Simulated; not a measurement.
An input (plane waves, PAW) for CsCl-type BaZn that has something wrong with it:

```yaml
crystal:
  lattice:
    - [4.0992812372, 0.0, 0.0]
    - [0.0, 4.0992812372, 0.0]
    - [0.0, 0.0, 4.0992812372]
  atoms:
    - { symbol: Ba, position: [0.0, 0.0, 0.0] }
    - { symbol: Zn, position: [0.5, 0.5, 0.5] }
basis:
  ecutwfc: 420
  ecutrho_ratio: 4
kpoints:
  mp_grid: { grid: [8, 8, 8] }
hamiltonian:
  xc: pbe
  hubbard: { sites: [{ species: Zn, l: p, u_eff: 20.0 }] }
scf:
  occupations: { method: gaussian, width: 0.05 }
  max_iter: 100
output:
  forces: true
  stress: true
```

Launched as:
```sh
dft run input.yaml --threads 2 --pin off --max-ram 2662MiB --backend cpu --events-out ev --progress --plain --runs-dir out
```

**Question.** What is wrong with it?

**Answer.** An enormous U. Against the sound input: hamiltonian.hubbard: {"sites": [{"species": "Zn", "l": "p", "u_eff": 20.0}]} (the cap on iterations is only a precaution).

What the program printed:

SCF trace (energy estimate counted from the last row):
```
iteration   ΔE (eV)  density residual (eV)
        1    -2.555                 7.11e0
        2    -1.143                 2.12e0
        3    -0.341                9.24e-1
        4   1.5e-03                3.83e-2
        5  -8.6e-05                2.94e-3
        6   5.3e-05                3.21e-5
        7     0.000                1.32e-5
        8     0.000                2.74e-7
        9     0.000                1.74e-9
```

```
SCF 1 converged in 9 iterations: F = -9261.374687 eV  dr2 = 1.74e-9
SCF converged after 9 iterations
Free energy (F): -9261.374687 eV
E sigma→0 (E₀):  -9261.372809 eV
Entropy (-TS):   -0.003756 eV (-1.878 meV/atom)
Fermi energy:    10.912410 eV
--- Forces (eV/Å), atoms counted from 1 ---
  atom   1  Ba     0.00000000     0.00000000     0.00000000
  atom   2  Zn     0.00000000     0.00000000     0.00000000
--- Stress (GPa, compression-positive) ---
       15.246848       0.000000       0.000000
        0.000000      15.246848       0.000000
        0.000000       0.000000      15.246848
  P = ⅓ Tr σ = 15.2468 GPa (152.468 kbar)
```

The run converged all the same; its pressure of 15 GPa shows the fault against the sound run's. It ran for 2.5 s on 2 threads of Arm Neoverse V1, with other jobs on the host, peak memory 0.37 GiB. The run before the change (PBE, 420 eV, 8×8×8 mesh) gave:

```tsv
run	P (GPa)	gap on the mesh (eV)	cell moment (μB)	largest force component (eV/Å)
sound	0.0	metal	–	0.000
spoiled	15.2	metal	–	0.000
```

The cell came from substitution into a structure type; no database entry of this phase was matched, which doesn't show that none exists.
